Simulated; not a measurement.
The guess for Mg7Se was made by a generator: random cell by space group and Wyckoff sites (P4mm, No. 99). The dimensions are guesses.

```
Mg Se
1.0
     6.37339    0.00000    0.00000
     0.00000    6.37339    0.00000
     0.00000    0.00000    4.30933
Mg Se
7 1
Cartesian
  1.3989 1.3989 0.4073
  4.9744 4.9744 0.4073
  4.9744 1.3989 0.4073
  1.3989 4.9744 0.4073
  3.1867 0.0000 1.8200
  0.0000 3.1867 1.8200
  3.1867 3.1867 4.2041
  0.0000 0.0000 3.0001
```

These are results of an electronic-structure code, DFT PBE, scalar-relativistic, plane waves, PAW, not measurements. Cutoff 420 eV, Gaussian smearing, Γ-centred meshes. Cell and atoms relax first on a coarse mesh, the cell is then made exact in the group found at 0.06 to 0.08 Å, and last on a converged mesh; the steps can't lower the symmetry of their start. No spin polarisation.

A guess keeps its type if space group and coordination stay and the shape of the cell changes little (axis ratios within about 15 %, angles within 6°); the volume may change.

Question: Will the relaxed cell still be of the starting type?

Answer: It doesn't keep its type. The symmetry stays P4mm (No. 99). The volume per atom grows by 7.7 %, from 21.9 to 23.6 Å³. The shortest distance goes from 2.58 Å (Mg–Mg) to 2.74 Å (Mg–Se). The ratio c/a of the conventional cell changes by a factor of 1.07. Counting neighbours within 15 % of an atom's shortest distance, the start has Mg 4/6, Se 4 and the end Mg 4/12, Se 4. In detail, at the end Mg on a site of symmetry m has 1 Se at 2.74 Å and 10 Mg at 3.04–3.34 Å; Mg on a site of symmetry 2mm has 10 Mg at 3.19–3.24 Å and 2 Se at 3.32 Å; around Se lie 4 Mg at 2.74 Å and 4 Mg at 3.32 Å; 1 more site not described.

```
Mg Se
1.0
     6.38007    0.00000    0.00000
     0.00000    6.38007    0.00000
     0.00000    0.00000    4.62987
Mg Se
7 1
Direct
  0.26204 0.26204 0.08501
  0.73796 0.73796 0.08501
  0.73796 0.26204 0.08501
  0.26204 0.73796 0.08501
  0.50000 0.00000 0.58789
  0.00000 0.50000 0.58789
  0.50000 0.50000 0.59230
  0.00000 0.00000 0.78640
```

The last run used a 6×6×8 mesh (in the run's order of axes) for its 8-atom cell and Gaussian smearing of 0.10 eV. A later test with randomly moved atoms came back to the same energy, though modes that don't fit the test's cell weren't probed. Another cell of the same search, in Fm-3m, lies 27 meV/atom lower, so this cell isn't the stable form at this level.

In counts of neighbours, a slash parts the counts of unlike sites.

Time and hardware: 3 of the runs behind this (PBE cell relaxation; inputs of 8 atoms) took 11 to 95 s of wall time each, on one thread of Intel Xeon 6975P-C (Granite Rapids). Launch command: `dft run input.yaml --threads 1 --pin off --max-ram 2560MiB --backend cpu --events-out ev --progress --plain --runs-dir out`. The hosts were shared, and the program was a development build.
